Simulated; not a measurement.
Charge transition levels of B started midway between two neighbours in zincblende BN

Supercell of 65 atoms (a = 7.212 Å, b = 7.212 Å, c = 7.212 Å, α = 90.00°, β = 90.00°, γ = 90.00°), the single k point (¼, ¼, ¼) without its symmetry partners, the program with PAW and plane waves, without spin–orbit coupling. Each charge state was relaxed with PBEsol; where several starts ran, each row takes the lowest. The valence top and gap of the host come from its small cell on a dense mesh, with the band extrema sought between the mesh points, lined up by the mean potential. Energies hold the monopole and alignment terms (assumed dielectric constant 7.1) and put the Fermi level at the host's valence top.

PBEsol (host gap 4.30 eV):

| charge | energy less that of q = +2 (eV) | moment (μB) | nearest atoms to the placed atom or the middle of the vacant sites (Å) |
| --- | --- | --- | --- |
| +2 | 0.000 | 1.0 | N 1.40, N 1.40, B 1.52, B 2.18 |
| 0 | 3.477 | 1.0 | N 1.28, B 1.54, B 1.56, B 2.18 |

(1) Where do the PBEsol transition levels lie? A level (q/q′) is [E(q′) − E(q)]/(q − q′).

Each state relaxed from few starts and may have missed a lower structure; the structure can change with the charge, also beyond the atoms listed.

Results:

(1) Among the charges computed, from the valence top: (+2/0) at 1.74 eV, across charges that are missing here (it is a level only if those are never the lowest).

The 1.74 eV crossing lies somewhat below the middle of the PBEsol gap and marks where the neutral and doubly positive interstitials are equal in energy. Both have an odd number of electrons and carry an unpaired spin, whereas the intervening +1 state has an even number and could pair them. That probably favours +1 over a direct two-electron transition. If so, the crossing is only the mean of a lower (+2/+1) and a higher (+1/0) level.

Capturing two electrons changes the bonding as well as the charge. The added boron has two N neighbours at 1.40 Å and one close B neighbour at 1.52 Å in the +2 state, but one N at 1.28 Å and two close B neighbours in the neutral one. The very short B–N contact suggests multiple bonding. A short B–B contact is present in both states, so electron capture adds a second one rather than creating the first. The host gap is well below the known one, as expected of a semilocal functional, so the depth of the crossing relative to the real band edges remains uncertain.

Wall-clock times, where recorded: PBEsol single point (2 runs, 2 to 12 atoms), 0.5 to 3.6 s each on 7 to 8 threads, plus one NVIDIA GB300 GPU for one of the runs; PBEsol relaxation (2 runs, 65 atoms), 26 s to 2.4 min each on 2 to 7 threads, plus one NVIDIA H100 GPU for one of the runs. They ran on 2 to 8 threads of AMD EPYC 7R13 or Arm Neoverse V2 (where recorded), plus one NVIDIA GB300 or H100 GPU for 2 of the runs. Launch command of the longest: `dft run in.yaml --threads 7 --pin off --max-ram 13300MiB --runs-dir r --events-out ev --progress --plain`. The times give a sense of scale, and aren't a controlled comparison. Some machines were shared with other jobs. The program was a development build.
